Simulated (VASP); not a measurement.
# Zr₁₂N: harmonic vibrations of an adsorbate, by atoms left free

Zr₁₂N, slab, 13 atoms in the cell. PBE, harmonic vibrations; PAW potentials Zr_sv, N (PBE set).

| Atoms left free | Zero-point energy (eV) | Vibrational entropy at 298 K (meV/K) | Displaced cells | Ionic steps, all stages | Electronic steps, all stages | Time (s) |
|---|---|---|---|---|---|---|
| the adsorbate | 0.085 | 0.101 | 6 | 75 | 1226 | 2429 |
| the adsorbate and the three nearest surface atoms | 0.156 | 1.383 | 24 | 93 | 1484 | 3061 |
| the adsorbate and four metal atoms around it | 0.182 | 1.761 | 30 | 99 | 1570 | 3253 |

Limits: the slab is thin and the surface cell small, so the value carries both errors; the zero-point energy and the entropy count all atoms left free, so they grow with their number.

## Input of the first row

INCAR.step1:
```
PREC = Accurate ; ENCUT = 400
EDIFF = 1E-7 ; ISMEAR = 1
SIGMA = 0.1 ; LREAL = F
LASPH = T ; NELM = 100
ALGO = Normal ; LWAVE = F
LCHARG = F ; KPAR = 2
IBRION = 2 ; NSW = 100
ISIF = 2 ; EDIFFG = -0.01
POTIM = 0.5
```

INCAR.step2, as INCAR.step1 but for:
```
- IBRION = 2
- NSW = 100
- ISIF = 2
- EDIFFG = -0.01
- POTIM = 0.5
+ IBRION = 5
+ NFREE = 2
+ POTIM = 0.015
+ NSW = 1
```

KPOINTS:
```
k-points
0
Gamma
  3 3 1
```

POSCAR.step1:
```
Zr12N
1.0
    7.2400000000      0.0000000000      0.0000000000
    3.6200000000      5.1194530958      0.0000000000
    0.0000000000      0.0000000000     20.2894530958
Zr N
12 1
Selective dynamics
Direct
    0.0000000000      0.0000000000      0.2957201444  F F F
    0.5000000000      0.0000000000      0.2957201444  F F F
    0.0000000000      0.5000000000      0.2957201444  F F F
    0.5000000000      0.5000000000      0.2957201444  F F F
   -0.2500000000      0.5000000000      0.4218805952  T T T
    0.2500000000      0.5000000000      0.4218805952  T T T
   -0.2500000000      1.0000000000      0.4218805952  T T T
    0.2500000000      1.0000000000      0.4218805952  T T T
    0.0000000000      0.0000000000      0.5480410459  T T T
    0.5000000000      0.0000000000      0.5480410459  T T T
    0.0000000000      0.5000000000      0.5480410459  T T T
    0.5000000000      0.5000000000      0.5480410459  T T T
    0.1875000000      0.1250000000      0.6238526843  T T T
```

POSCAR.step2:
```
Zr12N
1.0
    7.2400000000      0.0000000000      0.0000000000
    3.6200000000      5.1194530958      0.0000000000
    0.0000000000      0.0000000000     20.2894530958
Zr N
12 1
Selective dynamics
Direct
    0.0000000000      0.0000000000      0.2957201444  F F F
    0.5000000000      0.0000000000      0.2957201444  F F F
    0.0000000000      0.5000000000      0.2957201444  F F F
    0.5000000000      0.5000000000      0.2957201444  F F F
    0.8094846574      0.3929330763      0.4115073825  F F F
    0.2975822663      0.3929330763      0.4115073825  F F F
    0.7965561251      0.9068877498      0.4099993361  F F F
    0.3032317004      0.8935365993      0.4073520464  F F F
    0.0398641870      0.9578571861      0.5334830679  F F F
    0.5022786268      0.9578571861      0.5334830679  F F F
    0.0133990058      0.4732019884      0.5406486478  F F F
    0.5311541084      0.4376917831      0.5271590877  F F F
    0.1950415353      0.1099169293      0.5785754531  T T T
```

Commands (each step's output is kept before the next begins):
```
cat potpaw_PBE.64/Zr_sv/POTCAR potpaw_PBE.64/N/POTCAR > POTCAR
cp INCAR.step1 INCAR
cp POSCAR.step1 POSCAR
mpirun -np 8 vasp_std > vasp.out
# POSCAR: the relaxed cell, only the named atoms free
cp INCAR.step2 INCAR
cp POSCAR.step2 POSCAR
mpirun -np 8 vasp_std > vasp.out
```

VASP 6.6.1 took 2429 s on 8 cores (AMD EPYC 9R45 (Zen 5)), a shared host.
